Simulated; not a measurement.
Theory: DFT PBE, scalar-relativistic, plane waves, PAW. All cells share a 420 eV cutoff and Γ-centred k meshes spaced about 0.3 Å⁻¹ or finer (0.25 for metals, 2π included). No spin polarisation.

This relaxed ScAl2As3 cell comes from a structure search over trial cells.

```xyz
6
Lattice="3.9952 0.0000 0.0000 -1.9976 3.4599 0.0000 0.0000 0.0000 10.1022" Properties=species:S:1:pos:R:3 pbc="T T T"
Sc    0.0000    0.0000    0.6050
Al    0.0000    0.0000    7.5997
Al    0.0000    2.3066    4.2811
As    1.9976    1.1533    8.6803
As    0.0000    0.0000    5.1593
As    0.0000    2.3066    1.8599
```

Question: Does it survive phonon and random-displacement tests?

Answer: As far as tested, yes. The phonons on a 2×2×1 q mesh of the computed 6-atom cell show no imaginary mode. After random moves of the atoms it relaxes back. The optical modes at Γ run from 47 to 404 cm⁻¹ without the long-range field that lifts LO modes in polar insulators. Sc has 3 As at 2.63 Å, 3 As at 3.07 Å and 1 Al at 3.11 Å; around Al on its first site lie 4 As at 2.44–2.55 Å and 1 Sc at 3.11 Å; around Al on its second site lie 4 As at 2.42–2.47 Å; As on its first site has 3 Al at 2.55 Å and 3 Sc at 3.07 Å; 2 more sites not described.

Wall times, where recorded: PBE cell relaxation (6 atoms), 74 s on one thread; PBE phonon run, 11 min on 3 threads. They ran on Intel Xeon 6975P-C (Granite Rapids). This isn't a like-for-like benchmark. The hosts were shared, and the program was a development build.
